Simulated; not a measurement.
Theory: DFT PBE, scalar-relativistic, plane waves, PAW. Settings: cutoff 420 eV, Γ-centred meshes spaced at most about 0.3 Å⁻¹, and about 0.25 Å⁻¹ or finer for metals (2π included), Gaussian smearing. No spin polarisation.

These are static total energies at zero pressure.

Two forms of Sn2GeTe4 were relaxed alike.

A.

```yaml
crystal:
  lattice:
    - [2.12921, 1.22930, 14.02200]
    - [-2.12921, 1.22930, 14.02200]
    - [0.00000, -2.45860, 14.02200]
  atoms:
    - { symbol: Sn, position: [0.57348, 0.57348, 0.57348] }
    - { symbol: Sn, position: [0.00214, 0.00214, 0.00214] }
    - { symbol: Ge, position: [0.42802, 0.42802, 0.42802] }
    - { symbol: Te, position: [0.86667, 0.86667, 0.86667] }
    - { symbol: Te, position: [0.12907, 0.12907, 0.12907] }
    - { symbol: Te, position: [0.28924, 0.28924, 0.28924] }
    - { symbol: Te, position: [0.71138, 0.71138, 0.71138] }
```

B.

```yaml
crystal:
  lattice:
    - [2.13234, 1.23111, 13.95877]
    - [-2.13234, 1.23111, 13.95877]
    - [0.00000, -2.46222, 13.95877]
  atoms:
    - { symbol: Sn, position: [0.42319, 0.42319, 0.42319] }
    - { symbol: Sn, position: [0.57681, 0.57681, 0.57681] }
    - { symbol: Ge, position: [0.00000, 0.00000, 0.00000] }
    - { symbol: Te, position: [0.12996, 0.12996, 0.12996] }
    - { symbol: Te, position: [0.87004, 0.87004, 0.87004] }
    - { symbol: Te, position: [0.70688, 0.70688, 0.70688] }
    - { symbol: Te, position: [0.29312, 0.29312, 0.29312] }
```

**Question.** Which arrangement of the elements on these sites is preferred, and by what margin?

**Answer.** They are level within the accuracy (5 meV/atom apart, with B the lower in these runs). The two share one framework of sites and differ in which element sits where. A has space group R3m (No. 160), 31.5 Å³/atom and no gap on its mesh; B has space group R-3m (No. 166), 31.4 Å³/atom and no gap. Counting Ge or Te atoms around Sn (for each partner element, those within 1.25 times its shortest distance or 1.15 times the sum of covalent radii, where it is the nearest in units of that sum or under 1.3), A and B both have Sn 6. In A, Sn on its first site has 3 Te at 2.98 Å and 3 Te at 3.21 Å; Ge has 3 Te at 2.85 Å and 3 Te at 3.23 Å; around Te on its first site lie 3 Sn at 2.98 Å; 4 more sites not described. In B, around Sn lie 3 Te at 2.98 Å and 3 Te at 3.22 Å; around Ge lie 6 Te at 2.98 Å; Te on its first site has 3 Sn at 2.98 Å; 1 more site not described. Both come from invented guesses.

For metals, differences of a few meV/atom aren't resolved. Weakly bound directions are ill-defined at this level, which has no dispersion term (R3m, R-3m), and this can change margins and order among such cells. Spin–orbit coupling, which can matter for Te, is left out. The zero gap of R3m may come from the functional, which often closes small gaps. Cells relaxed within their symmetry can be saddle points.
